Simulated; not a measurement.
Theory: DFT PBE, scalar-relativistic, plane waves, PAW. All cells share a 420 eV cutoff and Γ-centred k meshes spaced about 0.3 Å⁻¹ or finer (0.25 for metals, 2π included). No spin polarisation.

These are static total energies at zero pressure.

Compare these two cells of HfSnGeAu3, each relaxed at this level.

A.

```xyz
6
Lattice="5.5720 0.0000 0.0000 -2.7860 4.8255 0.0000 0.0000 0.0000 4.7798" Properties=species:S:1:pos:R:3 pbc="T T T"
Hf    0.0000    0.0000    0.0000
Sn    2.7860    1.6085    0.0000
Ge    0.0000    3.2170    0.0000
Au    1.3968    4.0234    2.3899
Au   -1.3968    4.0234    2.3899
Au    0.0000    1.6041    2.3899
```

B.

```xyz
6
Lattice="5.5178 0.0000 0.0000 -2.7589 4.7785 0.0000 0.0000 0.0000 4.9471" Properties=species:S:1:pos:R:3 pbc="T T T"
Hf    0.0000    0.0000    0.0000
Sn    0.0000    3.1857    0.0000
Ge    2.7589    1.5928    0.0000
Au    1.3932    3.9900    2.4735
Au   -1.3932    3.9900    2.4735
Au    0.0000    1.5770    2.4735
```

Problem. Which arrangement of the elements on these sites is preferred, and by what margin?

Solution. A is lower, by 46 meV/atom. The two share one framework of sites and differ in which element sits where. A has space group P-6m2 (No. 187), 21.4 Å³/atom and no gap on its mesh; B has space group P-6m2 (No. 187), 21.7 Å³/atom and no gap. Counting Au, Hf or Sn atoms around Ge (for each partner element, those within 1.25 times its shortest distance or 1.15 times the sum of covalent radii, where it is the nearest in units of that sum or under 1.3; a plus sign parts groups by distance over the sum of covalent radii), A has Ge 12 and B has Ge 3+3. Both come from invented guesses.

These runs have no spin–orbit coupling, which can matter for Au and Hf.

Wall-clock times, where recorded: PBE cell relaxation (10 runs, 6 atoms), 70 s to 10 min each on one thread; PBE phonon run, 15 min on 3 threads. They ran on Arm Neoverse V1. Launch command of the longest: `dft run input.yaml --threads 3 --pin off --max-ram 7680MiB --backend cpu --events-out ev --progress --plain --runs-dir out`. The times give a sense of scale, and aren't a controlled comparison. The hosts were shared with other jobs. The program was a development build.
